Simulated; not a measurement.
CuTe:

```
Cu Te
1.0
     3.86166    0.00000    0.00000
    -1.93083    3.34430    0.00000
     0.00000    0.00000    3.76879
Cu Te
1 1
Direct
  0.00000 0.00000 0.00000
  0.66667 0.33333 0.50000
```

The cell comes from a database or a generator and needn't be the stable form of this composition.

Base run:

| Property | Result |
| --- | --- |
| Program | unnamed code |
| Functional | PBE |
| Potentials or basis | all-electron LAPW, scalar-relativistic |
| Cutoff | 218 eV |
| Density cutoff | 874 eV |
| Basis error allowed | 0.001 eV/atom |
| k mesh | 6 × 6 × 5 |
| Occupations | gaussian, width 0.05 eV |
| Spin | collinear spin, ferromagnetic start |
| Starting moments | [0.6, 0.0] μB |
| Hubbard terms | Cu d U = 3 eV |

Its results: band gap on the k mesh none (metal or under the smearing width); pressure -5.4 GPa; net moment 0.00 μB per cell.

**Question.** The run is repeated on the same cell with these changes: functional from PBE to PBEsol. What comes out?

**Answer.** Band gap on the k mesh none (metal or under the smearing width); pressure -8.6 GPa; net moment 0.00 μB per cell.

PBEsol binds more tightly than PBE, so the same cell stands under less pressure.

Caveats: the k mesh is thin for a metal, which can move the energy by tens of meV per atom; U is the effective U less J, on atomic orbitals that reach past the spheres; the U is typed as a test and isn't derived for this compound.

Not every run made on this cell is shown here.

Wall time of the runs with 2 atoms in the input: PBE+U single point, 63 s; PBEsol+U single point, 66 s. They ran on one thread of Arm Neoverse N1. Launch command: `dft run input.yaml --threads 1 --pin off --max-ram 3072MiB --backend cpu --events-out ev --progress --plain --runs-dir out`. Each time covers all that its run computed. The hosts were shared, and the program was a development build.
